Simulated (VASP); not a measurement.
# CsBr (distorted zincblende), PBE single-point calculation: VASP's output and the unnamed code's

POSCAR

```
Cs Br
 1.0000000000000000
    -0.0981000000000000    4.3522999999999996    4.2629999999999999
     4.0254000000000003    0.0785000000000000    4.0864000000000003
     4.0853000000000002    4.2355000000000000    0.0187000000000000
 Cs  Br
   1   1
Cartesian
  0.0696064300000000  4.3485925399999994  4.2255820399999999
  2.0319619300000000  2.1330915999999998  2.0291164800000003
```

VASP ran with the recommended PBE PAW datasets (16 valence electrons in the cell).

From OUTCAR

```
k-points           NKPTS =     36   k-points in BZ     NKDIM =     36   number of bands    NBANDS=     15

   NELECT =      16.0000    total number of electrons

   dimension x,y,z NGX =    48 NGY =   48 NGZ =   48
   dimension x,y,z NGXF=    96 NGYF=   96 NGZF=   96

  energy-cutoff  :      520.00
  volume of cell :      145.34
      direct lattice vectors                 reciprocal lattice vectors
    -0.098100000  4.352300000  4.263000000    -0.119073014  0.114342258  0.115099022
     4.025400000  0.078500000  4.086400000     0.123669501 -0.119836647  0.125192826
     4.085300000  4.235500000  0.018700000     0.120064555  0.120825255 -0.120593344

 k-points in reciprocal lattice and weights: KPOINTS created by Atomic Simulation Env
   0.00000000  0.00000000  0.00000000       0.016
   0.25000000  0.00000000  0.00000000       0.031
   0.50000000  0.00000000  0.00000000       0.016
   0.00000000  0.25000000 -0.00000000       0.031
   0.25000000  0.25000000 -0.00000000       0.031
   0.50000000  0.25000000  0.00000000       0.031
  -0.25000000  0.25000000 -0.00000000       0.031
   0.00000000  0.50000000 -0.00000000       0.016
   ...

 E-fermi :  -2.3320

 k-point     1 :       0.0000    0.0000    0.0000
  band No.  band energies     occupation
      1     -22.6083      2.00000
      2     -14.7384      2.00000
      3      -9.4197      2.00000
      4      -9.4187      2.00000
      5      -9.4136      2.00000
      6      -3.0368      2.00000
      7      -3.0144      2.00000
      8      -2.9990      2.00000
      9       1.0125      0.00000
     10       4.0661      0.00000
     11       4.2056      0.00000
     12       4.7424      0.00000
     13       4.8367      0.00000
     14       5.0486      0.00000
     15       6.2867      0.00000

 k-point     2 :       0.2500    0.0000    0.0000
  band No.  band energies     occupation
      1     -22.6066      2.00000
      2     -14.7503      2.00000
      3      -9.4305      2.00000
      4      -9.4260      2.00000
      5      -9.4045      2.00000
      6      -3.0813      2.00000
      7      -2.9814      2.00000
      8      -2.9688      2.00000
      9       1.6579      0.00000
     10       3.8654      0.00000
     11       3.9790      0.00000
     12       4.2071      0.00000
     13       5.1022      0.00000
     14       5.1766      0.00000
     15       5.3810      0.00000

 k-point     3 :       0.5000    0.0000    0.0000
  band No.  band energies     occupation
      1     -22.6050      2.00000
      2     -14.7622      2.00000
      3      -9.4394      2.00000
      4      -9.4331      2.00000
      5      -9.3980      2.00000
      6      -3.0972      2.00000
      7      -2.9607      2.00000
      8      -2.9341      2.00000
      9       2.6997      0.00000
     10       3.1282      0.00000
     11       3.8546      0.00000
     12       4.1027      0.00000
     13       4.9026      0.00000
     14       4.9620      0.00000
     15       5.3719      0.00000

 k-point     4 :       0.0000    0.2500   -0.0000
  band No.  band energies     occupation
      1     -22.6060      2.00000
      2     -14.7499      2.00000
      3      -9.4337      2.00000
      4      -9.4271      2.00000
      5      -9.4202      2.00000
      6      -3.0414      2.00000
      7      -2.9999      2.00000
      8      -2.9840      2.00000
      9       1.7196      0.00000
     10       3.8072      0.00000
     11       3.9758      0.00000
     12       4.3348      0.00000
     13       5.1488      0.00000
     14       5.2900      0.00000
     15       5.5355      0.00000

 k-point     5 :       0.2500    0.2500   -0.0000
  band No.  band energies     occupation
      1     -22.6055      2.00000
      2     -14.7547      2.00000
      3      -9.4426      2.00000
      4      -9.4384      2.00000
      5      -9.3961      2.00000
      6      -3.1186      2.00000
      7      -2.9604      2.00000
      8      -2.9373      2.00000
      9       1.9403      0.00000
     10       3.1843      0.00000
     11       4.4717      0.00000
     12       4.4989      0.00000
     13       4.9863      0.00000
     14       5.1913      0.00000
     15       6.2139      0.00000

 k-point     6 :       0.5000    0.2500    0.0000
  band No.  band energies     occupation
      1     -22.6039      2.00000
      2     -14.7665      2.00000
      3      -9.4677      2.00000
      4      -9.4478      2.00000
      5      -9.3710      2.00000
      6      -3.1147      2.00000
      7      -2.9448      2.00000
      8      -2.9078      2.00000
      9       2.6367      0.00000
     10       3.1073      0.00000
     11       4.0031      0.00000
     12       4.2522      0.00000
     13       5.1025      0.00000
     14       5.2823      0.00000
     15       5.6640      0.00000

 ...

  Total       -0.2821381     -0.2960840     -0.2708724      0.0811529      0.0144902      0.1842330
  in kB       -3.1101190     -3.2638501     -2.9859325      0.8945804      0.1597314      2.0308728
  external PRESSURE =      -3.1199672 kB  Pullay stress =       0.0000000 kB

 POSITION                                       TOTAL-FORCE (eV/Angst)
 -----------------------------------------------------------------------------------
      0.06961      4.34859      4.22558        -0.055422     -0.075800     -0.040038
      2.03196      2.13309      2.02912         0.055422      0.075800      0.040038
 -----------------------------------------------------------------------------------
    total drift:                               -0.000062     -0.000089      0.000284

  FREE ENERGIE OF THE ION-ELECTRON SYSTEM (eV)
  ---------------------------------------------------
  free  energy   TOTEN  =        -5.9124414799 eV

  energy  without entropy=       -5.9124414799  energy(sigma->0) =       -5.91244148
```

The two codes use different PAW datasets and cutoffs. VASP's cell holds 16 valence electrons and the unnamed code's 16. The unnamed code's stress includes a Pulay correction; VASP's doesn't.

**Question.** What does the unnamed code give for the same cell and level of theory?

**Answer.** gap between bands v and c on the k mesh 3.88 eV; least direct gap on the k mesh 4.01 eV; pressure -0.3 GPa; largest force 0.10 eV/Å.

The unnamed code printed

```
SCF 1 converged in 6 iterations: F = -8457.369346 eV  dr2 = 4.17e-10
  greatest PAW one-centre occupation: 0.925 electrons in one spin orbital (limit 2), on the Cs atom at site 0 (counted from 0), in its partial waves of l = 0
SCF converged after 6 iterations
Free energy (F): -8457.369346 eV
Harris-Foulkes:  -8457.369346 eV  (|F-HF|=3.27e-11)
Internal energy: -8457.369346 eV  (E = F + TS)
E sigma→0 (E₀):  -8457.369346 eV
Fermi energy:    0.941679 eV
--- Per-component energies (eV) ---
  E_band       = -119.710608
  E_kinetic    = 275.638158
  E_local      = -725.701559  (includes V_loc(G=0)·N_el)
  E_nonlocal   = 100.178695
  E_hartree    = 246.500928
  E_xc         = -439.308636
  E_vxc        = -230.572117  (∫ρ·V_xc dr)
  E_paw        = -7313.268677  (= ΣΔE_a)
  E_vpaw       = -32.255689  (= ΣTr[D̂ρ^β])
  E_aug_tail   = -0.000002  (compensation charges beyond the density's cutoff)
  E_ewald      = -601.408254
  E_smearing   = -0.000000  (= −TS)
  E_closure    = 0.000000  (closes the sum)
  Σ components = -8457.369346   (vs F -8457.369346, Δ=0.00e0)
--- Forces (eV/Å), atoms counted from 1 ---
  atom   1  Cs    -0.05471385    -0.07352658    -0.03895451
  atom   2  Br     0.05472515     0.07352681     0.03895538
  max |Σ_I F_I| component: 1.13e-5 eV/Å
--- Stress (GPa, compression-positive) ---
       -0.322189       0.087318       0.198775
        0.087318      -0.339096       0.013027
        0.198775       0.013027      -0.310719
  P = ⅓ Tr σ = -0.3240 GPa (-3.240 kbar)
--- Band table (eV; the first three rows and the last of 36) ---
  k-point 0: bands = ["-20.7537", "-12.8970", "-7.5688", "-7.5674", "-7.5629", "-1.1944", "-1.1721", "-1.1569", "2.8564", "5.9113", "6.0511", "6.5759"]
  k-point 1: bands = ["-20.7518", "-12.9074", "-7.5821", "-7.5761", "-7.5654", "-1.2077", "-1.1627", "-1.1338", "3.5457", "5.6294", "5.8832", "6.1381"]
  k-point 2: bands = ["-20.7498", "-12.9177", "-7.5933", "-7.5832", "-7.5726", "-1.2164", "-1.1361", "-1.1050", "4.6164", "5.0474", "5.6017", "6.0569"]
  k-point 35: bands = ["-20.7492", "-12.9270", "-7.5896", "-7.5833", "-7.5520", "-1.2310", "-1.0996", "-1.0954", "4.5396", "4.9548", "5.6112", "5.9147"]
```

Run time: the PBE single point behind this (2 atoms in its input) took 1.7 min of wall time on one MPI rank of Intel Xeon Platinum 8488C. Command: `mpirun -np 1 vasp_std`. The host was shared, so the time is rough.
